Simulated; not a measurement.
**Structure search for Mn3B2P**

All numbers below come from DFT PBE, scalar-relativistic, plane waves, PAW. All cells share a 420 eV cutoff and Γ-centred k meshes spaced at most about 0.3 Å⁻¹ (about 0.25 or finer for metals, 2π included). Spin is collinear in cells that carry moments; the others ran without spin or lost their moments.

Formation energies are uncorrected and refer to the elements' standard structures at the same level. The references include black phosphorus.

Temperature and zero-point effects are left out. Larger cells and other orderings weren't all tried, so the list isn't exhaustive. For metals, differences of a few meV/atom aren't resolved. The reference form of P is held partly by dispersion forces, which this level lacks. The magnetic state reached may not be the lowest.

Invented guesses were relaxed alike, and ends that match in structure, energy and magnetic state were merged. ΔE counts from the first row. Coordination counts B or P atoms around Mn (for each partner element, those within 1.25 times its shortest distance or 1.15 times the sum of covalent radii, where it is the nearest in units of that sum or under 1.3; a plus sign parts groups by distance over the sum of covalent radii; a slash parts the counts of unlike sites).

```
#            reached from  type and space group  atoms  Å³/atom  coordination  ΔE (meV/atom)  gap on mesh (eV)                                            moments
1     Y3GeS2 type (P-3m1)       P-3m1 (No. 164)     12     10.1          Mn 6              0              0.00                                    opposed, 1.7 μB
2     Y3GeS2 type (P-3m1)       P-3m1 (No. 164)      6     10.4          Mn 6             17              0.00  parallel, 2.0 μB, with smaller opposite ones on B
3   Ti2CuSb3 type (P-4m2)       P-4m2 (No. 115)      6      9.6        Mn 7/8             36              0.00                                   parallel, 1.9 μB
4   Ti3NbAl2 type (P-3m1)       P-3m1 (No. 164)      6      9.5    Mn 4+3/6+2             38              0.00                                   parallel, 0.9 μB
5             random cell      P6/mmm (No. 191)      6     10.8          Mn 6             72              0.00  parallel, 1.6 μB, with smaller opposite ones on B
6     Y3GeS2 type (P-3m1)       P-3m1 (No. 164)      6      9.7          Mn 6             88              0.00                                               none
7  MgSc3Ru2 type (P4/mmm)      P4/mmm (No. 123)      6      8.9          Mn 8             92              0.00                                               none
```

The lowest: Space group P-3m1 (No. 164), trigonal, a = 2.924 Å, c = 8.199 Å. Around Mn on a site of symmetry 3m lie 3 B at 2.03 Å and 3 P at 2.44 Å; Mn on a site of symmetry -3m has 6 B at 2.08 Å; B is surrounded by 6 Mn at 2.03–2.08 Å; P is surrounded by 6 Mn at 2.44 Å. The opposed moments need a cell of 12 atoms. Its energy over the elements is −0.15 eV/atom. Whether it is stable depends on the other phases of the system, which aren't compared here. An observed structure of this formula, if there is one, may be missing.

```cif
data_structure
_symmetry_space_group_name_H-M 'P 1'
_symmetry_Int_Tables_number 1
_cell_length_a 2.9244
_cell_length_b 2.9244
_cell_length_c 16.3976
_cell_angle_alpha 90.000
_cell_angle_beta 90.000
_cell_angle_gamma 120.000
_cell_volume 121.44
loop_
_atom_site_label
_atom_site_type_symbol
_atom_site_fract_x
_atom_site_fract_y
_atom_site_fract_z
_atom_site_occupancy
Mn1 Mn 0.33333 0.66667 0.85772 1
Mn2 Mn 0.66667 0.33333 0.14228 1
Mn3 Mn 0.00000 0.00000 0.00000 1
Mn4 Mn 0.33333 0.66667 0.35773 1
Mn5 Mn 0.66667 0.33333 0.64228 1
Mn6 Mn 0.00000 0.00000 0.50000 1
B1 B 0.33333 0.66667 0.07403 1
B2 B 0.66667 0.33333 0.92597 1
B3 B 0.33333 0.66667 0.57403 1
B4 B 0.66667 0.33333 0.42597 1
P1 P 0.00000 0.00000 0.75000 1
P2 P 0.00000 0.00000 0.25000 1
```

The second: Space group P-3m1 (No. 164), trigonal, a = 3.041 Å, c = 7.775 Å. Mn on a site of symmetry 3m has 3 B at 2.05 Å and 3 P at 2.42 Å; Mn on a site of symmetry -3m has 6 B at 2.10 Å; P has 6 Mn at 2.42 Å; around B lie 6 Mn at 2.05–2.10 Å. Counting B or P atoms around Mn, the first and the second both have Mn 6. The first is the arrangement of the second with opposed moments near 1.7 μB. Cells relaxed within their symmetry can be saddle points.

Space group P-3m1 (No. 164). a = 3.041 Å, b = 3.041 Å, c = 7.775 Å, α = 90.00°, β = 90.00°, γ = 120.00°
| atom | site | symmetry | x | y | z |
| --- | --- | --- | --- | --- | --- |
| Mn | 2d | 3m. | 0.3333 | 0.6667 | 0.2150 |
| Mn | 1b | -3m. | 0.0000 | 0.0000 | 0.5000 |
| P | 1a | -3m. | 0.0000 | 0.0000 | 0.0000 |
| B | 2d | 3m. | 0.3333 | 0.6667 | 0.6480 |

Some structure types and database cells were kept out of the candidates from the start, so a known form may be missing.
